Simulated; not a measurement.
# Cd3SnO: competing structures

All numbers below come from DFT PBE, scalar-relativistic, plane waves, PAW. Settings: cutoff 420 eV, Γ-centred meshes spaced at most about 0.3 Å⁻¹, and about 0.25 Å⁻¹ or finer for metals (2π included), Gaussian smearing. No spin polarisation.

The zero of energy is the elements' standard structures at the same level (O₂ as a molecule); no fitted shifts are applied. The references include grey tin.

These are static total energies at zero pressure. Only the structures computed here compete, so a lower one can exist. For metals, differences of a few meV/atom aren't resolved.

Invented guesses were relaxed alike, and ends that match in structure were merged. ΔE counts from the first row. Coordination counts Cd or Sn atoms around O (for each partner element, those within 1.25 times its shortest distance or 1.15 times the sum of covalent radii, where it is the nearest in units of that sum or under 1.3; a plus sign parts groups by distance over the sum of covalent radii). The ends were matched against large subsets of the Crystallography Open Database and the Materials Project, so a missing match doesn't prove that a structure is unreported.

| # | reached from | type and space group | atoms | Å³/atom | coordination | ΔE (meV/atom) | gap on mesh (eV) | in databases |
| --- | --- | --- | --- | --- | --- | --- | --- | --- |
| 1 | random cell | P4mm (No. 99) | 5 | 20.9 | O 5 | 0 | 0.00 | no match |
| 2 | Ag3SI type (Pm), changed on relaxing | Amm2 (No. 38) | 5 | 21.7 | O 4 | 11 | 0.00 | no match |
| 3 | random cell | P4/mmm (No. 123) | 5 | 21.7 | O 4 | 37 | 0.00 | no match |
| 4 | random cell | P3m1 (No. 156) | 5 | 20.8 | O 6 | 41 | 0.00 | no match |
| 5 | a cell proposed by chemical analogy | P6_3/mmc (No. 194) | 10 | 20.4 | O 6 | 62 | 0.00 | no match |
| 6 | a cell proposed by chemical analogy | I4/mcm (No. 140) | 10 | 21.3 | O 4+2 | 98 | 0.00 | no match |

The lowest: Space group P4mm (No. 99), tetragonal, a = 3.154 Å, c = 10.506 Å. Around Cd on its first site lie 12 Cd at 3.15–3.24 Å and 1 O at 3.28 Å; Cd on its second site has 8 Cd at 3.15–3.20 Å and 4 Sn at 3.56 Å; Cd on its third site has 4 O at 2.42 Å and 8 Cd at 3.15–3.24 Å; around Sn lie 1 O at 2.16 Å, 4 Sn at 3.15 Å and 4 Cd at 3.56 Å; around O lie 1 Sn at 2.16 Å, 4 Cd at 2.42 Å, 4 O at 3.15 Å and 1 Cd at 3.28 Å. Its energy over the elements is −0.31 eV/atom. It lies below the elements, which doesn't yet make it stable against other compounds or structures. An observed structure of this formula, if there is one, may be missing.

```cif
data_structure
_symmetry_space_group_name_H-M 'P4mm'
_symmetry_Int_Tables_number 99
_cell_length_a 3.1537
_cell_length_b 3.1537
_cell_length_c 10.5060
_cell_angle_alpha 90.000
_cell_angle_beta 90.000
_cell_angle_gamma 90.000
_cell_volume 104.49
loop_
_atom_site_label
_atom_site_type_symbol
_atom_site_symmetry_multiplicity
_atom_site_Wyckoff_symbol
_atom_site_fract_x
_atom_site_fract_y
_atom_site_fract_z
_atom_site_occupancy
Cd1 Cd 1 a 0.00000 0.00000 0.19507 1
Cd2 Cd 1 b 0.50000 0.50000 0.97712 1
Cd3 Cd 1 b 0.50000 0.50000 0.41896 1
Sn1 Sn 1 a 0.00000 0.00000 0.71291 1
O1 O 1 a 0.00000 0.00000 0.50760 1
```

The second: Space group Amm2 (No. 38), orthorhombic, a = 3.321 Å, b = 8.020 Å, c = 8.161 Å. Cd on a site of symmetry m has 1 O at 2.21 Å, 2 Cd at 3.06 Å, 4 Sn at 3.29–3.35 Å and 2 Cd at 3.32 Å; Cd on a site of symmetry mm2 is surrounded by 2 O at 2.23 Å, 4 Cd at 3.06 Å and 1 Sn at 3.13 Å; Sn has 9 Cd at 3.13–3.35 Å and 2 Sn at 3.32 Å; O is surrounded by 4 Cd at 2.21–2.23 Å. Counting Cd or Sn atoms around O, the first has O 5 and the second has O 4. Cells relaxed within their symmetry can be saddle points.

```cif
data_structure
_symmetry_space_group_name_H-M 'P 1'
_symmetry_Int_Tables_number 1
_cell_length_a 3.3209
_cell_length_b 5.7207
_cell_length_c 5.7207
_cell_angle_alpha 89.002
_cell_angle_beta 90.000
_cell_angle_gamma 90.000
_cell_volume 108.67
loop_
_atom_site_label
_atom_site_type_symbol
_atom_site_fract_x
_atom_site_fract_y
_atom_site_fract_z
_atom_site_occupancy
Cd1 Cd 0.00000 0.00840 0.55802 1
Cd2 Cd 0.50000 0.12082 0.12082 1
Cd3 Cd 0.00000 0.55802 0.00840 1
Sn1 Sn 0.50000 0.50384 0.50384 1
O1 O 0.00000 0.93842 0.93842 1
```

Some structure types and database cells were kept out of the candidates from the start, so a known form may be missing.
